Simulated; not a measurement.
The cell is MgHgO2, ordered on the zincblende lattice (R3m) with 4 atoms a cell; cell and atoms were relaxed with r2SCAN. It is trigonal, R3m (No. 160); a = 3.364 Å, c = 17.572 Å in the conventional setting, 14.35 Å³ an atom. Mg is surrounded by 4 O at 1.93–2.02 Å; Hg is surrounded by 4 O at 2.21–2.26 Å; O is surrounded by 3 Mg at 2.02 Å and 1 Hg at 2.21 Å; O is surrounded by 1 Mg at 1.93 Å and 3 Hg at 2.26 Å.

```
Mg Hg O
1.0
     1.68192    0.97105    5.85723
    -1.68192    0.97105    5.85723
     0.00000   -1.94211    5.85723
Mg Hg O
1 1 2
Direct
  0.00087 0.00087 0.00087
  0.49191 0.49191 0.49191
  0.36626 0.36626 0.36626
  0.89096 0.89096 0.89096
```

3 runs of the program on this cell differ in the functional (and in the settings that go with it). Levels are in eV from each run's valence top; v1 is the last filled band, c1 the first empty one.

Run A, mean stress +3.9 GPa (compression positive):
```tsv
point	v2	v1	c1	c2
Γ	-0.18	0.00	0.00	5.51
T	-0.05	-0.05	1.53	3.65
H₂	-1.26	-1.05	4.52	5.93
L	-1.96	-0.58	4.16	5.02
```

Run B, mean stress 0.0 GPa (compression positive):
```tsv
point	v2	v1	c1	c2
Γ	0.00	0.00	0.08	6.07
T	-0.05	-0.05	1.77	4.16
H₂	-1.31	-1.08	4.93	6.41
L	-1.98	-0.60	4.54	5.48
```

Run C, mean stress -0.6 GPa (compression positive):
```tsv
point	v2	v1	c1	c2
Γ	0.00	0.00	0.94	6.98
T	-0.05	-0.05	2.74	5.00
H₂	-1.44	-1.19	6.12	7.27
L	-2.12	-0.66	5.72	6.32
```

Problem. Match the runs to PBE, r2SCAN, HSE06.

Solution. A is PBE, B is r2SCAN, C is HSE06. In order of the gap: PBE 0, r2SCAN 0.08, HSE06 0.94 eV. The stress vanishes for r2SCAN, which relaxed the cell.

Spin-unpolarised throughout. Whether this structure exists isn't addressed.

Spin-orbit coupling is left out; in compounds of Pb, Bi, Tl or Hg it can lower a gap by up to about 1 eV, split its edges or invert the bands.

The stress of a hybrid is loosely converged in these runs.

Gaps or overlaps of about a tenth of an eV are at the limit of these meshes: between the points read a gap can be smaller or closed.

Wall-clock times with 4 atoms in the input: PBE band structure, 7.3 s; r2SCAN single point, 14 s; PBE relaxation, 52 s; r2SCAN relaxation, 67 s; HSE06 single point, 2.9 min. They ran on 2 threads of Arm Neoverse V1. Launch command: `dft run input.yaml --threads 2 --pin off --max-ram 2211MiB --backend cpu --events-out ev --progress --plain --runs-dir out`. Each time covers all that its run computed. The hosts were shared with other jobs. The program was a development build.
